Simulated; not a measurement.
# MoS2/WS2: band offsets and transmission through a thin layer, part 2 of 5

Aim: the band alignment of MoS2/WS2 and what a thin layer of the second crystal passes. The lead is MoS2 2H layers and the layer set into it WS2 2H layers, on a common net of side 3.17 Å (+0.0 % and +0.0 % against typed lattice constants near PBE's). Layer spacings come from each crystal relaxed along the normal on that net, and the joins take the mean spacing. The first steps treat the bulk crystals alone.

PBE+D3(BJ) DFT, plane waves, PAW files (the session's first sound run).

So far. Step 3 (Band edges, crystal MoS2 2H layers): The searched edges give 0.757 eV, against 0.770 eV on the mesh.

## (4) Relaxing along the normal, crystal WS2 2H layers

This step: PBE+D3(BJ) DFT, plane waves, PAW files.

System of this step: WS2. It takes space group P6_3/mmc (No. 194, hexagonal). The conventional cell has a = 3.170 Å, b = 3.170 Å, c = 12.400 Å, α = 90.00°, β = 90.00°, γ = 120.00°. S has 3 W at 2.41 Å nearest. W has 6 S at 2.41 Å nearest. Farther neighbours and most contacts between anions are not listed.

The crystal is held to the common net and relaxed along the normal.

input.yaml

```yaml
crystal:
  lattice:
    - [3.17, 0.0, 0.0]
    - [-1.585, 2.74530053, 0.0]
    - [0.0, 0.0, 12.4]
  atoms:
    - { symbol: S, position: [0.3333333333, 0.6666666667, 0.0] }
    - { symbol: W, position: [0.0, 0.0, 0.1266129032] }
    - { symbol: S, position: [0.3333333333, 0.6666666667, 0.2532258065] }
    - { symbol: S, position: [0.0, 0.0, 0.5] }
    - { symbol: W, position: [0.3333333333, 0.6666666667, 0.6266129032] }
    - { symbol: S, position: [0.0, 0.0, 0.7532258065] }
kpoints:
  mp_grid: { grid: [8, 8, 2] }
scf:
  occupations: { method: fixed }
  max_iter: 120
hamiltonian:
  xc: pbe
  dispersion: d3bj
output: {}
relax:
  f_tol: 0.01
  max_steps: 40
  cell: { fix: [a, b, angles] }
```

Started as:

```bash
$ dft run input.yaml --threads 8 --pin off --max-ram 20480MiB --backend cpu --events-out ev --progress --plain --runs-dir out
```

Numbers of over 12 decimals in the logs are rounded to 6 here.

Output:

```text
[...]
Crystal: 6 atoms, lattice volume = 107.912 Å³
Basis set: ecut = 420 eV, 2081 PW (Γ), exchange–correlation on 48×48×180 points (8 copies of the dense FFT grid, shifted against one another)
Bands: 32, of which v1, the nominal top of the filled ones, is band 26 counted from 1 (25 counted from 0)
Symmetry: 24 space group operations
[...]
k-points: 20 of 128
[...]
SCF iter   1: F=—  HF=-24385.295199 eV  |F-HF|=—  |Δ(HF+E_count)|=         —  Δρ=5.10e-3  dr2=1.40e-2  ethr=1.77e-3  ⟨swp⟩=5.0  Hψ=2569  notcnv=0  defer=56
[...]
SCF iter   6: F=-24385.304957 eV  HF=-24385.304957 eV  |F-HF|=2.44e-8  |Δ(HF+E_count)|=   1.26e-7  Δρ=5.09e-6  dr2=4.04e-8  ethr=1.92e-10  ⟨swp⟩=4.5  Hψ=2162  notcnv=0
SCF 1 converged in 6 iterations: F = -24385.304957 eV  dr2 = 4.04e-8
[...]
relax step   1: F+E_penalty+E_count = -24385.30495681 eV  Δ(F+E_penalty+E_count) = +0.000e0 eV  max|allowed force component| = 3.837e-2 eV/Å  Δτ_max = 0.0000 Å  P = -1.297 GPa  Ω = 107.912 Å³  fix = [a, b, alpha, beta, gamma]  reactions: a -1.518, b -1.518 GPa  (6 SCF iters, dr2 threshold 1.00e-7 eV, accepted)
Crystal: 6 atoms, lattice volume = 104.189 Å³
Basis set: ecut = 420 eV, 2045 PW (Γ), exchange–correlation on 48×48×180 points (8 copies of the dense FFT grid, shifted against one another)
[...]
SCF iter   6: F=-24385.311382 eV  HF=-24385.311382 eV  |F-HF|=3.55e-7  |Δ(HF+E_count)|=   6.99e-6  Δρ=9.81e-6  dr2=1.10e-7  ethr=1.15e-9  ⟨swp⟩=4.0  Hψ=2686  notcnv=0
SCF 2 converged in 6 iterations: F = -24385.311382 eV  dr2 = 1.10e-7
relax step   2: F+E_penalty+E_count = -24385.31138221 eV  Δ(F+E_penalty+E_count) = -6.425e-3 eV  max|allowed force component| = 7.599e-2 eV/Å  Δτ_max = 0.0567 Å  P = -0.996 GPa  Ω = 104.189 Å³  energy of the carried Pulay correction = +6.586e-4 eV  fix = [a, b, alpha, beta, gamma]  reactions: a -1.618, b -1.618 GPa  (6 SCF iters, dr2 threshold 6.00e-7 eV, accepted)
Crystal: 6 atoms, lattice volume = 105.736 Å³
[...]
SCF iter   6: F=-24385.314989 eV  HF=-24385.314989 eV  |F-HF|=1.83e-8  |Δ(HF+E_count)|=   1.53e-6  Δρ=6.71e-6  dr2=6.39e-8  ethr=6.94e-10  ⟨swp⟩=5.0  Hψ=2411  notcnv=0
SCF 3 converged in 6 iterations: F = -24385.314989 eV  dr2 = 6.39e-8
relax step   3: F+E_penalty+E_count = -24385.31498934 eV  Δ(F+E_penalty+E_count) = -3.607e-3 eV  max|allowed force component| = 2.550e-2 eV/Å  Δτ_max = 0.0263 Å  P = -0.930 GPa  Ω = 105.736 Å³  energy of the carried Pulay correction = +3.822e-4 eV  fix = [a, b, alpha, beta, gamma]  reactions: a -1.432, b -1.432 GPa  (6 SCF iters, dr2 threshold 3.61e-7 eV, accepted)
[...]
relax step   4: F+E_penalty+E_count = -24385.31520194 eV  Δ(F+E_penalty+E_count) = -2.126e-4 eV  max|allowed force component| = 1.043e-3 eV/Å  Δτ_max = 0.0043 Å  P = -0.997 GPa  Ω = 105.514 Å³  energy of the carried Pulay correction = +4.217e-4 eV  fix = [a, b, alpha, beta, gamma]  reactions: a -1.494, b -1.494 GPa  (5 SCF iters, dr2 threshold 4.07e-8 eV, accepted)
[...]
SCF iter   5: F=-24385.314783 eV  HF=-24385.314783 eV  |F-HF|=0.00e0  |Δ(HF+E_count)|=  6.69e-10  Δρ=1.67e-7  dr2=4.03e-11  ethr=1.00e-12  ⟨swp⟩=3.5  Hψ=2548  notcnv=0
SCF 5 converged in 5 iterations: F = -24385.314783 eV  dr2 = 4.03e-11
relax step   5: F+E_penalty+E_count = -24385.31478289 eV  Δ(F+E_penalty+E_count) = +4.190e-4 eV  max|allowed force component| = 1.153e-3 eV/Å  Δτ_max = 0.0000 Å  P = -0.998 GPa  Ω = 105.514 Å³  fix = [a, b, alpha, beta, gamma]  reactions: a -1.494, b -1.494 GPa  stress off target by 6.45e-3 GPa on what of the cell is left free  SCF on the basis re-selected at this cell (its energy is not comparable with the rows above)  (5 SCF iters)
[...]
SCF converged after 5 iterations
Free energy (F): -24385.314783 eV
[...]
Internal energy: -24385.314783 eV  (E = F + TS)
E sigma→0 (E₀):  -24385.314783 eV
Fermi energy:    11.964761 eV
[...]
--- Forces (eV/Å), atoms counted from 1 ---
  atom   1  S     -0.00000000     0.00000000    -0.00115344
  atom   2  W      0.00000000    -0.00000000     0.00000000
  atom   3  S      0.00000000     0.00000000     0.00115344
  atom   4  S      0.00000000    -0.00000000    -0.00115344
  atom   5  W      0.00000000     0.00000000    -0.00000000
  atom   6  S     -0.00000000    -0.00000000     0.00115344
  max |Σ_I F_I| component: 4.63e-18 eV/Å
--- Stress (GPa, compression-positive) ---
       -1.493778      -0.000000      -0.000000
        0.000000      -1.493778      -0.000000
       -0.000000      -0.000000      -0.006449
  P = ⅓ Tr σ = -0.9980 GPa (-9.980 kbar)
--- Relaxed structure (4 steps of the walk, 4 accepted, 1 SCFs on fresh bases) ---
[...]
cell:  # Å, volume = 105.5137 Å³
    - [3.170000, 0, 0.0]
    - [-1.585000, 2.745301, 0.0]
    - [0.0, 0.0, 12.124383]
  atoms:
    - { symbol: S, position: [0.333333, 0.666667, -0.00279657] }
    - { symbol: W, position: [9.251858539620032e-18, -5.0885221963063393e-17, 0.126613] }
    - { symbol: S, position: [0.333333, 0.666667, 0.256022] }
    - { symbol: S, position: [9.251858539620032e-18, -5.0885221963063393e-17, 0.497203] }
    - { symbol: W, position: [0.333333, 0.666667, 0.626613] }
    - { symbol: S, position: [9.251858539620032e-18, -5.0885221963063393e-17, 0.756022] }
```

It took 3.7 s on 8 threads of Intel Xeon at 2.70GHz, shared host; peak memory 0.57 GiB.

The steps of the relaxation:

```csv
step,energy less that of the first step (eV),largest force component (eV/Å),pressure (GPa),volume (Å³)
1,0.0000,0.0384,-1.30,107.91
2,-0.0064,0.0760,-1.00,104.19
3,-0.0100,0.0255,-0.93,105.74
4,-0.0102,0.0010,-1.00,105.51
5*,-0.0098,0.0012,-1.00,105.51
```

Relaxation steps marked * repeat the geometry before them on a plane-wave basis chosen anew for their cell, so energy and pressure can jump there.

The run keeps the 24 symmetry operations that it works with, so distortions that break them were not tested.

```csv
"conventional cell, symmetrised",before,after,change
a (Å),3.170,3.170,+0.0 %
b (Å),3.170,3.170,+0.0 %
c (Å),12.400,12.124,-2.2 %
volume (Å³/atom),17.99,17.59,-2.2 %
```

The atoms that moved most (Å, as changes of fractional coordinates times the final cell):

```
atom     dx     dy      dz  length
  S3  0.000  0.000   0.034   0.034
  S6  0.000  0.000   0.034   0.034
  S1  0.000  0.000  -0.034   0.034
  S4  0.000  0.000  -0.034   0.034
```

The relaxed structure:

```cif
data_structure
_symmetry_space_group_name_H-M 'P 1'
_symmetry_Int_Tables_number 1
_cell_length_a 3.1700
_cell_length_b 3.1700
_cell_length_c 12.1244
_cell_angle_alpha 90.000
_cell_angle_beta 90.000
_cell_angle_gamma 120.000
_cell_volume 105.51
loop_
_atom_site_label
_atom_site_type_symbol
_atom_site_fract_x
_atom_site_fract_y
_atom_site_fract_z
_atom_site_occupancy
S1 S 0.33333 0.66667 0.99720 1
W2 W 0.00000 0.00000 0.12661 1
S3 S 0.33333 0.66667 0.25602 1
S4 S 0.00000 0.00000 0.49720 1
W5 W 0.33333 0.66667 0.62661 1
S6 S 0.00000 0.00000 0.75602 1
```

Numbers from this step:

```yaml
free_energy: -24385.3148 eV
fermi_energy: 11.96 eV
pressure: -0.9980 GPa
```

The relaxation ends with a largest force component of 0.0012 eV/Å.

## (5) Band edges, crystal WS2 2H layers

This step: PBE DFT, plane waves, PAW files.

The band edges of the next crystal.

input.yaml

```yaml
crystal:
  lattice:
    - [3.17, 0.0, 0.0]
    - [-1.585, 2.74530053, 0.0]
    - [0.0, 0.0, 12.124382917]
  atoms:
    - { symbol: S, position: [0.3333333333, 0.6666666667, -0.0027965712] }
    - { symbol: W, position: [0.0, 0.0, 0.1266129032] }
    - { symbol: S, position: [0.3333333333, 0.6666666667, 0.2560223777] }
    - { symbol: S, position: [0.0, 0.0, 0.4972034288] }
    - { symbol: W, position: [0.3333333333, 0.6666666667, 0.6266129032] }
    - { symbol: S, position: [0.0, 0.0, 0.7560223777] }
kpoints:
  mp_grid: { grid: [12, 12, 2] }
  band_path: { path: [VBM, CBM], npoints: 24 }
scf:
  occupations: { method: fixed }
  max_iter: 120
hamiltonian:
  xc: pbe
output:
  eigenvalues: true
checkpoint:
  write: WS2.run
  compress: false
  write_wavefunctions: false
```

Output:

```text
[...]
Crystal: 6 atoms, lattice volume = 105.514 Å³
Basis set: ecut = 420 eV, 2045 PW (Γ)
Bands: 32, of which v1, the nominal top of the filled ones, is band 26 counted from 1 (25 counted from 0)
Symmetry: 24 space group operations
[...]
k-points: 38 of 288
[...]
SCF iter   1: F=—  HF=-24382.716750 eV  |F-HF|=—  |Δ(HF+E_count)|=         —  Δρ=5.04e-3  dr2=9.70e-3  ethr=1.77e-3  ⟨swp⟩=5.0  Hψ=4866  notcnv=0  defer=117
[...]
SCF iter   6: F=-24382.727099 eV  HF=-24382.727099 eV  |F-HF|=7.16e-8  |Δ(HF+E_count)|=   7.32e-7  Δρ=8.54e-6  dr2=8.55e-8  ethr=1.92e-10  ⟨swp⟩=7.6  Hψ=5199  notcnv=0
SCF 1 converged in 6 iterations: F = -24382.727099 eV  dr2 = 8.55e-8
[...]
SCF converged after 6 iterations
Free energy (F): -24382.727099 eV
[...]
Internal energy: -24382.727099 eV  (E = F + TS)
E sigma→0 (E₀):  -24382.727099 eV
Fermi energy:    11.964853 eV
[...]
--- Band table (eV; the first three rows and the last of 38) ---
  k-point 0: bands = [... 22 lower, 9.6624, 10.5586, 10.7081, 11.9649, 14.1378, 14.1378, 14.1498, 14.1498, ... 2 higher]
  k-point 1: bands = [... 22 lower, 9.6279, 9.6279, 11.6671, 11.6671, 14.1259, 14.1259, 14.1259, 14.1259, ... 2 higher]
  k-point 2: bands = [... 22 lower, 9.6731, 10.6628, 10.7201, 11.7090, 14.0416, 14.0470, 14.0579, 14.1090, ... 2 higher]
  k-point 37: bands = [... 22 lower, 8.7987, 8.7987, 11.2151, 11.2151, 13.1097, 13.1097, 14.4633, 14.4633, ... 2 higher]
```

The job ended after 3.2 s (8 threads; peak memory 0.56 GiB; 19 s of CPU time).

Numbers from this step:

- free energy: -24382.7271 eV
- gap on the k-mesh: 0.8845 eV
- gap on path: 0.8780 eV, by band count; negative where bands overlap
- edge places on path: 0, 0.6917 1/A along the path

The electronic bands at the labelled points (eV, zero at the Fermi level (highest filled level under fixed occupations); v1 is the highest filled band, c1 the lowest empty one):

```
  point     v4     v3     v2     v1    c1    c2    c3    c4
    VBM  -2.30  -1.41  -1.26   0.00  2.17  2.17  2.18  2.18
halfway  -2.22  -1.34  -1.27  -0.76  1.54  1.92  1.94  2.12
    CBM  -2.18  -2.00  -1.64  -1.58  0.88  1.79  2.00  2.08
```

The searched edges give 0.878 eV, against 0.885 eV on the mesh.

## (6) Transmission through the layer, stack MoS2 24 / WS2 6, barrier thickness 12.12 Å

This step: PBE DFT, plane waves, PAW files; ballistic transmission by layer matching, the first crystal as both leads.

System of this step: MoS2 (24) / WS2 (6). The cell holds 30 atoms: 20 S, 8 Mo and 2 W. Cell: a = 3.170 Å, b = 3.170 Å, c = 60.385 Å, α = 90.0°, β = 90.0°, γ = 120.0°. Regions: 0: MoS2, 24 atoms (16 S and 8 Mo); 1: WS2, 6 atoms (4 S and 2 W). The structure's axis is c.

The layer is set into the first crystal, whose middle serves as both leads. T(E) is solved over a window about the lead's gap, at the wavevectors (0, 0) and (0.1771, 0.1771).

input.yaml

```yaml
crystal:
  lattice:
    - [3.17, 0.0, 0.0]
    - [-1.585, 2.74530053, 0.0]
    - [0.0, 0.0, 60.3853270882]
  atoms:
    - { symbol: S, position: [0.3333333333, 0.6666666667, 0.0] }
    - { symbol: Mo, position: [0.0, 0.0, 0.0258151227] }
    - { symbol: S, position: [0.3333333333, 0.6666666667, 0.0516302454] }
    - { symbol: S, position: [0.0, 0.0, 0.0999020509] }
    - { symbol: Mo, position: [0.3333333333, 0.6666666667, 0.1257171736] }
    - { symbol: S, position: [0.0, 0.0, 0.1515322963] }
    - { symbol: S, position: [0.3333333333, 0.6666666667, 0.1998041018] }
    - { symbol: Mo, position: [0.0, 0.0, 0.2256192245] }
    - { symbol: S, position: [0.3333333333, 0.6666666667, 0.2514343473] }
    - { symbol: S, position: [0.0, 0.0, 0.2997061528] }
    - { symbol: Mo, position: [0.3333333333, 0.6666666667, 0.3255212755] }
    - { symbol: S, position: [0.0, 0.0, 0.3513363982] }
    - { symbol: S, position: [0.3333333333, 0.6666666667, 0.3996082037] }
    - { symbol: Mo, position: [0.0, 0.0, 0.4254233264] }
    - { symbol: S, position: [0.3333333333, 0.6666666667, 0.4512384491] }
    - { symbol: S, position: [0.0, 0.0, 0.4995102546] }
    - { symbol: Mo, position: [0.3333333333, 0.6666666667, 0.5253253773] }
    - { symbol: S, position: [0.0, 0.0, 0.5511405] }
    - { symbol: S, position: [0.3333333333, 0.6666666667, 0.5994123055] }
    - { symbol: Mo, position: [0.0, 0.0, 0.6252274282] }
    - { symbol: S, position: [0.3333333333, 0.6666666667, 0.6510425509] }
    - { symbol: S, position: [0.0, 0.0, 0.6993143564] }
    - { symbol: Mo, position: [0.3333333333, 0.6666666667, 0.7251294791] }
    - { symbol: S, position: [0.0, 0.0, 0.7509446018] }
    - { symbol: S, position: [0.3333333333, 0.6666666667, 0.7992931036] }
    - { symbol: W, position: [0.0, 0.0, 0.8252764028] }
    - { symbol: S, position: [0.3333333333, 0.6666666667, 0.851259702] }
    - { symbol: S, position: [0.0, 0.0, 0.8996848999] }
    - { symbol: W, position: [0.3333333333, 0.6666666667, 0.9256681991] }
    - { symbol: S, position: [0.0, 0.0, 0.9516514983] }
kpoints:
  mp_grid: { grid: [12, 12, 1] }
scf:
  occupations: { method: fermi_dirac, width: 0.02585 }
  max_iter: 120
hamiltonian:
  xc: pbe
output:
  eigenvalues: true
  transmission:
    leads: [[9, 15]]
    kpoints: [[0.0, 0.0], [0.1771, 0.1771]]
    e_range: [-1.88, 2.42]
    de: 0.05
  write_potential: true
  write_density: true
  volumetric_format: npy
```

Output:

```text
[...]
Crystal: 30 atoms, lattice volume = 525.510 Å³
Basis set: ecut = 420 eV, 10245 PW (Γ)
Bands: 160, of which v1, the nominal top of the filled ones, is band 130 counted from 1 (129 counted from 0)
Symmetry: 12 space group operations
[...]
k-points: 19 of 144
[...]
SCF iter   1: F=—  HF=-78484.652115 eV  |F-HF|=—  |Δ(HF+E_count)|=         —  Δρ=5.52e-3  dr2=7.86e-2  ethr=1.77e-3  ⟨swp⟩=6.0  Hψ=12464  notcnv=0  defer=3
[...]
SCF iter   9: F=-78484.704058 eV  HF=-78484.704058 eV  |F-HF|=2.58e-8  |Δ(HF+E_count)|=   1.22e-7  Δρ=3.04e-6  dr2=7.69e-8  ethr=3.85e-11  ⟨swp⟩=7.1  Hψ=10533  notcnv=0
SCF 1 converged in 9 iterations: F = -78484.704058 eV  dr2 = 7.69e-8
[...]
transmission: 17 of 170 steps passed
transmission: 35 of 170 steps passed
[...]
transmission: 170 of 170 steps passed
SCF converged after 9 iterations
Free energy (F): -78484.704058 eV
[...]
Internal energy: -78484.704057 eV  (E = F + TS)
E sigma→0 (E₀):  -78484.704057 eV
Entropy (-TS):   -0.000000 eV (-0.000 meV/atom)
Fermi energy:    11.843058 eV
[...]
--- Band table (eV; the first three rows and the last of 19) ---
  k-point 0: bands = [... 126 lower, 11.2981, 11.4057, 11.4221, 11.5076, 13.4229, 13.4229, 13.4231, 13.4231, ... 26 higher]
  k-point 1: bands = [... 126 lower, 11.1125, 11.1823, 11.1917, 11.2677, 13.3164, 13.3192, 13.3237, 13.3297, ... 26 higher]
  k-point 2: bands = [... 126 lower, 10.5714, 10.5763, 10.5888, 10.6429, 12.8661, 12.9063, 12.9466, 13.0250, ... 26 higher]
  k-point 18: bands = [... 126 lower, 10.7000, 10.7257, 10.7880, 10.8983, 12.3627, 12.3627, 12.3630, 12.3630, ... 26 higher]
--- Transmission ---
  basis      : 85 plane waves across, 85 finite elements along
  points     : 2, as listed
  energies   : 87 from -1.880000 to 2.420000 eV about the Fermi level, 0.050000 eV apart; the leads are filled to 0.000000 eV, and channels, transmission and decay are at 0.020000 eV
  crystal 0  : S4Mo2, at the sites [9, 15], period 12.0652 Å, over 52.28 Å; its Hamiltonian steps by up to 0.0 meV
    offset         : up to 0.0000 Å between an atom of the period and one for which it stands
    channels       : 0.000000e0 a spin
    conductance    : none, the energies end too early or step too widely for 300 K: set another output.transmission.e_range or a lower de, or, where they end at an eighth of basis.ecutwfc, a higher one
    slowest decay  : 0.1959 /Å at (0.1771, 0.1771)
  junction   : crystal 0 to crystal 0, 28.71 to 77.03 Å
    transmission   : 0.000000e0 a spin
[...]
```

The job ended after 20 s (8 threads; peak memory 3.9 GiB; 2.3 min of CPU time).

This step gave:

| Quantity | Value |
| --- | --- |
| free energy | -78484.7041 eV |
| Fermi energy | 11.84 eV |
| potential step in the lower lead | 0 meV |
| slowest decay in the lead, at its filling level | 0.1959 Å⁻¹ |

One spin. Transmission, mean over the listed wavevectors against energy, zero at the Fermi level:

| energy (eV) | transmission, mean over the listed wavevectors |
| --- | --- |
| -1.88 | 0.465 |
| -1.73 | 0.455 |
| -1.58 | 0 |
| -1.43 | 0.400 |
| -1.28 | 0.426 |
| -1.13 | 0.432 |
| -0.98 | 0.441 |
| -0.83 | 0.458 |
| -0.68 | 0.484 |
| -0.58 | 0.500 |
| -0.53 | 0.494 |
| -0.38 | 0 |
| -0.23 | 0 |
| -0.08 | 0 |
| 0.02 | 0 |
| 0.07 | 0 |
| 0.22 | 0 |
| 0.32 | 0 |
| 0.47 | 0.0875 |
| 0.62 | 0.228 |
| 0.77 | 0.381 |
| 0.92 | 0.484 |
| 1.02 | 0.499 |
| 1.07 | 0.481 |
| 1.22 | 0 |
| 1.37 | 0.0776 |
| 1.52 | 0 |
| 1.67 | 0 |
| 1.82 | 0.306 |
| 1.92 | 1.01 |
| 1.97 | 0.00672 |
| 2.12 | 0 |
| 2.27 | 0 |
| 2.42 | 0 |

Lower lead, k parallel (0, 0); values up to 1.494 1/Å, a degenerate pair printed once or twice; energies at which all values exceed this have no row. The Im kz of the slowest decaying states by energy, zero at the Fermi level:

```csv
energy (eV),decay 1 (Å⁻¹),decay 2 (Å⁻¹),decay 3 (Å⁻¹),decay 4 (Å⁻¹)
-1.7300,0.651,0.994,1.05,-
-1.4800,0.674,0.963,1.03,-
-1.2300,0.687,0.929,1.01,-
-0.9800,0.694,0.892,0.987,-
-0.7300,0.696,0.851,0.960,-
-0.4800,0.693,0.803,0.930,-
-0.2300,0.232,0.686,0.743,0.897
0.0200,0.405,0.650,0.676,0.858
0.2700,0.551,0.664,0.812,-
0.5200,0.566,0.652,0.753,1.48
0.7700,0.577,0.658,1.45,-
1.0200,0.585,0.600,1.43,-
1.2700,0.516,0.589,1.40,-
1.5200,0.334,0.592,1.37,-
1.7700,0.531,0.593,1.35,-
2.0200,0.180,0.592,0.623,1.32
2.2700,0.361,0.590,0.671,1.29
```

Lower lead, k parallel (0.1771, 0.1771); values up to 1.494 1/Å, a degenerate pair printed once or twice; energies at which all values exceed this have no row. Table of Im kz of the slowest decaying states by energy, zero at the Fermi level:

| energy (eV) | decay 1 (Å⁻¹) | decay 2 (Å⁻¹) | decay 3 (Å⁻¹) | decay 4 (Å⁻¹) |
| --- | --- | --- | --- | --- |
| -1.7300 | 0.244 | 0.512 | 0.962 | 0.983 |
| -1.4800 | 0.268 | 0.552 | 0.990 | 1.01 |
| -1.2300 | 0.279 | 0.581 | 1.00 | 1.03 |
| -0.9800 | 0.282 | 0.573 | 0.642 | 1.00 |
| -0.7300 | 0.278 | 0.568 | 0.701 | 1.01 |
| -0.4800 | 0.264 | 0.569 | 0.776 | 1.02 |
| -0.2300 | 0.239 | 0.569 | 0.939 | 0.965 |
| 0.0200 | 0.196 | 0.568 | 0.863 | 0.965 |
| 0.2700 | 0.107 | 0.566 | 0.783 | 0.955 |
| 0.5200 | 0.563 | 0.603 | 0.827 | 0.939 |
| 0.7700 | 0.461 | 0.558 | 0.835 | 0.919 |
| 1.0200 | 0.309 | 0.552 | 0.826 | 0.895 |
| 1.2700 | 0.0427 | 0.547 | 0.811 | 0.868 |
| 1.5200 | 0.126 | 0.545 | 0.792 | 0.838 |
| 1.7700 | 0.172 | 0.550 | 0.769 | 0.802 |
| 2.0200 | 0.074 | 0.244 | 0.567 | 0.743 |
| 2.2700 | 0.248 | 0.325 | 0.615 | 0.687 |

At the listed wavevectors the lead's channels close after -0.43 eV and open again at +0.37 eV (grid energies). At +0.57 eV, 0.2 eV over the upper of these grid energies, the mean transmission is 0.18, and at -0.63 eV it is 0.49.

[end of part 2 of 5]

[Logs are printed without paths, hosts, clocks, repeated set-up lines and the standing remarks that a program may print on its own settings, such as how far it seeks lower states.]

[Hosts, paths, dates, database ids (printed as entryN), source tags and the programs' standing remarks are cut or masked in the printed files.]
